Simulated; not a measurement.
A relaxation computed with an electronic-structure code, from input to last step.

```yaml
crystal:
  lattice:
    - [4.5903644124, 0.0, 0.0]
    - [0.0, 4.5903644124, 0.0]
    - [0.0, 0.0, 7.3204881527]
  atoms:
    - { symbol: Rb, position: [0.0, 0.0, 0.0] }
    - { symbol: Rb, position: [0.5, 0.5, 0.0] }
    - { symbol: Si, position: [0.5, 0.0, 0.67] }
    - { symbol: Si, position: [0.0, 0.5, 0.33] }
    - { symbol: Au, position: [0.5, 0.0, 0.2056] }
    - { symbol: Au, position: [0.0, 0.5, 0.7944] }
basis:
  ecutwfc: 420
kpoints:
  mp_grid: { grid: [4, 4, 4] }
hamiltonian:
  xc: pbe
scf:
  occupations: { method: gaussian, width: 0.1 }
  lower_state_search: "off"
output:
  forces: true
  stress: true
  eigenvalues: true
relax:
  adjacent_minimum: "off"
  f_tol: 0.04
  max_steps: 70
  cell: { stress_tol: 0.4 }
```

```bash
dft run input.yaml --threads 1 --pin off --max-ram 2560MiB --backend cpu --events-out ev --progress --plain --runs-dir out
```

Method: DFT PBE, scalar-relativistic, plane waves, PAW.

Of 12 frames 9 are shown, positions in Å and forces in eV/Å; the SCF threshold varies from step to step. Steps run on the plane waves of an earlier cell, with a Pulay correction in the pressure. The basis is chosen afresh for the last frame, the zero of the energies, and at times for earlier ones too; energy and pressure can step there, also at an unchanged geometry. Where two frames share a geometry here, they differ by under 2 meV/atom and 0.3 GPa.

```xyz
6
Lattice="4.5904 0.0000 0.0000 0.0000 4.5904 0.0000 0.0000 0.0000 7.3205" Properties=species:S:1:pos:R:3:forces:R:3 pbc="T T T" step=1 free_energy_over_end_meV_per_atom=1058.07 pressure_GPa=11.59
Rb    0.0000    0.0000    0.0000    0.0000    0.0000    0.0000
Rb    2.2952    2.2952    0.0000    0.0000    0.0000    0.0000
Si    2.2952    0.0000    4.9047    0.0000    0.0000   -1.3188
Si    0.0000    2.2952    2.4158    0.0000    0.0000    1.3188
Au    2.2952    0.0000    1.5051    0.0000    0.0000    4.8118
Au    0.0000    2.2952    5.8154    0.0000    0.0000   -4.8118
6
Lattice="4.6712 0.0000 0.0000 0.0000 4.6712 0.0000 0.0000 0.0000 7.3864" Properties=species:S:1:pos:R:3:forces:R:3 pbc="T T T" step=2 free_energy_over_end_meV_per_atom=691.49 pressure_GPa=5.55
Rb    0.0000    0.0000    0.0000    0.0000    0.0000    0.0000
Rb    2.3356    2.3356    0.0000    0.0000    0.0000    0.0000
Si    2.3356    0.0000    4.9003    0.0000    0.0000   -1.3270
Si    0.0000    2.3356    2.4861    0.0000    0.0000    1.3270
Au    2.3356    0.0000    1.7189    0.0000    0.0000    3.7053
Au    0.0000    2.3356    5.6675    0.0000    0.0000   -3.7053
6
Lattice="4.6924 0.0000 0.0000 0.0000 4.6924 0.0000 0.0000 0.0000 7.4078" Properties=species:S:1:pos:R:3:forces:R:3 pbc="T T T" step=3 free_energy_over_end_meV_per_atom=422.55 pressure_GPa=2.15
Rb    0.0000    0.0000    0.0000    0.0000    0.0000    0.0000
Rb    2.3462    2.3462    0.0000    0.0000    0.0000    0.0000
Si    2.3462    0.0000    4.8284    0.0000    0.0000   -1.4089
Si    0.0000    2.3462    2.5793    0.0000    0.0000    1.4089
Au    2.3462    0.0000    1.9211    0.0000    0.0000    3.0545
Au    0.0000    2.3462    5.4867    0.0000    0.0000   -3.0545
6
Lattice="4.7003 0.0000 0.0000 0.0000 4.7003 0.0000 0.0000 0.0000 7.3238" Properties=species:S:1:pos:R:3:forces:R:3 pbc="T T T" step=5 free_energy_over_end_meV_per_atom=85.55 pressure_GPa=3.33
Rb    0.0000    0.0000    0.0000    0.0000    0.0000    0.0000
Rb    2.3502    2.3502    0.0000    0.0000    0.0000    0.0000
Si    2.3502    0.0000    4.5394    0.0000    0.0000    0.9134
Si    0.0000    2.3502    2.7844    0.0000    0.0000   -0.9134
Au    2.3502    0.0000    2.2911    0.0000    0.0000   -0.1340
Au    0.0000    2.3502    5.0327    0.0000    0.0000    0.1340
6
Lattice="4.6033 0.0000 0.0000 0.0000 4.6033 0.0000 0.0000 0.0000 7.6190" Properties=species:S:1:pos:R:3:forces:R:3 pbc="T T T" step=6 free_energy_over_end_meV_per_atom=40.15 pressure_GPa=1.16
Rb    0.0000    0.0000    0.0000    0.0000    0.0000    0.0000
Rb    2.3016    2.3016    0.0000    0.0000    0.0000    0.0000
Si    2.3016    0.0000    4.7919    0.0000    0.0000    0.4833
Si    0.0000    2.3016    2.8271    0.0000    0.0000   -0.4833
Au    2.3016    0.0000    2.4909    0.0000    0.0000    0.0578
Au    0.0000    2.3016    5.1281    0.0000    0.0000   -0.0578
6
Lattice="4.4431 0.0000 0.0000 0.0000 4.4431 0.0000 0.0000 0.0000 7.9764" Properties=species:S:1:pos:R:3:forces:R:3 pbc="T T T" step=7 free_energy_over_end_meV_per_atom=7.95 pressure_GPa=-0.09
Rb    0.0000    0.0000    0.0000    0.0000    0.0000    0.0000
Rb    2.2216    2.2216    0.0000    0.0000    0.0000    0.0000
Si    2.2216    0.0000    5.1370    0.0000    0.0000    0.0845
Si    0.0000    2.2216    2.8394    0.0000    0.0000   -0.0845
Au    2.2216    0.0000    2.7885    0.0000    0.0000   -0.2006
Au    0.0000    2.2216    5.1878    0.0000    0.0000    0.2006
6
Lattice="4.3650 0.0000 0.0000 0.0000 4.3650 0.0000 0.0000 0.0000 8.1320" Properties=species:S:1:pos:R:3:forces:R:3 pbc="T T T" step=8 free_energy_over_end_meV_per_atom=1.68 pressure_GPa=-0.57
Rb    0.0000    0.0000    0.0000    0.0000    0.0000    0.0000
Rb    2.1825    2.1825    0.0000    0.0000    0.0000    0.0000
Si    2.1825    0.0000    5.2209    0.0000    0.0000   -0.0199
Si    0.0000    2.1825    2.9111    0.0000    0.0000    0.0199
Au    2.1825    0.0000    2.8326    0.0000    0.0000   -0.0344
Au    0.0000    2.1825    5.2994    0.0000    0.0000    0.0344
6
Lattice="4.3063 0.0000 0.0000 0.0000 4.3063 0.0000 0.0000 0.0000 8.1054" Properties=species:S:1:pos:R:3:forces:R:3 pbc="T T T" step=10 free_energy_over_end_meV_per_atom=0.14 pressure_GPa=0.26
Rb    0.0000    0.0000    0.0000    0.0000    0.0000    0.0000
Rb    2.1532    2.1532    0.0000    0.0000    0.0000    0.0000
Si    2.1532    0.0000    5.1966    0.0000    0.0000    0.0339
Si    0.0000    2.1532    2.9088    0.0000    0.0000   -0.0339
Au    2.1532    0.0000    2.8066    0.0000    0.0000   -0.0089
Au    0.0000    2.1532    5.2988    0.0000    0.0000    0.0089
6
Lattice="4.3136 0.0000 0.0000 0.0000 4.3136 0.0000 0.0000 0.0000 8.1260" Properties=species:S:1:pos:R:3:forces:R:3 pbc="T T T" step=12 free_energy_over_end_meV_per_atom=0.00 pressure_GPa=0.00
Rb    0.0000    0.0000    0.0000    0.0000    0.0000    0.0000
Rb    2.1568    2.1568    0.0000    0.0000    0.0000    0.0000
Si    2.1568    0.0000    5.2123    0.0000    0.0000   -0.0073
Si    0.0000    2.1568    2.9137    0.0000    0.0000    0.0073
Au    2.1568    0.0000    2.8178    0.0000    0.0000    0.0045
Au    0.0000    2.1568    5.3082    0.0000    0.0000   -0.0045
```

The start puts this composition into another compound's structure type, which needn't suit it. At the end the space group is P4/nmm (tolerance 0.05 Å).

The run took 93 s on 1 thread of Arm Neoverse V1, with other jobs on the host, peak memory 0.43 GiB.

The k mesh is coarse. Spin–orbit coupling is left out, which can shift energies with elements as heavy as these.